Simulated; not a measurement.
Computed with DFT PBE, scalar-relativistic, plane waves, PAW. Settings: cutoff 420 eV, Γ-centred meshes spaced at most about 0.3 Å⁻¹, and about 0.25 Å⁻¹ or finer for metals (2π included), Gaussian smearing. No spin polarisation.

These are static total energies at zero pressure.

Two forms of Mg3Cd2Te3 were relaxed alike.

A. Space group Pm-3m (No. 221), cubic, a = 6.032 Å. Around Mg lie 2 Cd at 3.02 Å and 4 Te at 3.02 Å; Cd on its first site has 6 Mg at 3.02 Å; Cd on its second site is surrounded by 6 Te at 3.02 Å; Te is surrounded by 2 Cd at 3.02 Å and 4 Mg at 3.02 Å.

B. Space group P4/mmm (No. 123), tetragonal, a = 4.179 Å, c = 12.779 Å. Around Mg on a site of symmetry 4mm lie 5 Te at 2.89–2.96 Å; Mg on a site of symmetry 4/mmm has 6 Te at 2.95–3.08 Å; Cd is surrounded by 4 Cd at 2.95 Å; Te on a site of symmetry 4mm is surrounded by 5 Mg at 2.96–3.08 Å; Te on a site of symmetry 4/mmm is surrounded by 6 Mg at 2.89–2.95 Å.

**Question.** Which is lower in energy, and by how much?

**Answer.** B is lower, by 157 meV/atom. A has space group Pm-3m (No. 221), 27.4 Å³/atom and no gap on its mesh; B has space group P4/mmm (No. 123), 27.9 Å³/atom and no gap. Counting Te atoms around Cd and Mg (those within 1.25 times the shortest such distance or 1.15 times the sum of covalent radii, 1.27 where that leaves under three; the shortest distance is added where it exceeds 1.18 times the sum of covalent radii; a slash parts the counts of unlike sites), A has Mg 4, Cd 6/12 from 4.3 Å and B has Mg 5/6, Cd 4 from 3.9 Å. Both come from invented guesses.

Spin–orbit coupling, which can matter for Te, is left out. Cells relaxed within their symmetry can be saddle points.
